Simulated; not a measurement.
Level of theory: DFT PBE, scalar-relativistic, plane waves, PAW. All cells share a 420 eV cutoff and Γ-centred k meshes spaced about 0.3 Å⁻¹ or finer (0.25 for metals, 2π included). Collinear spin where magnetic atoms keep a moment.

These are static total energies at zero pressure.

Two forms of AgRhF₄ were relaxed alike.

1. (ferromagnetic moments up to 1.1 μB)

Space group I4/mmm (No. 139). a = 6.014 Å, b = 6.014 Å, c = 5.955 Å, α = 90.00°, β = 90.00°, γ = 90.00°
| atom | site | symmetry | x | y | z |
| --- | --- | --- | --- | --- | --- |
| Ag | 2a | 4/mmm | 0.0000 | 0.0000 | 0.0000 |
| Rh | 2b | 4/mmm | 0.0000 | 0.0000 | 0.5000 |
| F | 8h | m.2m | 0.2759 | 0.2759 | 0.0000 |

2. (no moments)

Space group Cmmm (No. 65). a = 5.156 Å, b = 5.983 Å, c = 6.459 Å, α = 90.00°, β = 90.00°, γ = 90.00°
```tsv
atom	site	symmetry	x	y	z
Ag	2d	mmm	0.0000	0.0000	0.5000
Rh	2b	mmm	0.5000	0.0000	0.0000
F	4e	..2/m	0.2500	0.7500	0.0000
F	4l	mm2	0.5000	0.0000	0.6938
```

Task: Which is lower in energy, and by how much?

Result: They are level within the accuracy (5 meV/atom apart, with cell 2 the lower in these runs). Cell 1 has space group I4/mmm (No. 139), 17.9 Å³/atom and no gap on its mesh; cell 2 has space group Cmmm (No. 65), 16.6 Å³/atom and no gap. Counting F atoms around Ag and Rh (those within 1.25 times the shortest such distance or 1.15 times the sum of covalent radii; a plus sign parts nearer from farther groups; the shortest distance is added where it is long for a bond), cell 1 has Ag 4, Rh 4 and cell 2 has Ag 4+4 from 2.9 Å, Rh 6. Their magnetic states differ too. In cell 1, around Ag lie 4 F at 2.35 Å and 2 Rh at 2.98 Å; around Rh lie 4 F at 1.91 Å and 2 Ag at 2.98 Å; F is surrounded by 1 Rh at 1.91 Å and 1 Ag at 2.35 Å. In cell 2, Ag is surrounded by 4 F at 2.87 Å and 4 F at 3.24 Å (long contacts); around Rh lie 6 F at 1.97–1.98 Å; around F on a site of symmetry 2/m lie 2 Rh at 1.97 Å; 1 more site not described. Both come from trial cells of a structure search, whose lowest cell (Cmmm, 15.8 Å³/atom) lies 177 meV/atom below the lower of the two.

For metals, differences of a few meV/atom aren't resolved. Weakly bound directions are ill-defined at this level, which has no dispersion term (Cmmm), and this can change margins and order among such cells. Another magnetic order may lie lower. Cells relaxed within their symmetry can be saddle points. Some structure types and database cells were kept out of the candidates from the start, so a known form may be missing.

Run times: 3 of the runs behind this (PBE cell relaxation; inputs of 6 atoms) took 2.4 to 3.6 min of wall time each, on one thread of Arm Neoverse V1. Launch command: `dft run input.yaml --threads 1 --pin off --max-ram 2560MiB --backend cpu --events-out ev --progress --plain --runs-dir out`. The hosts were shared, and the program was a development build.
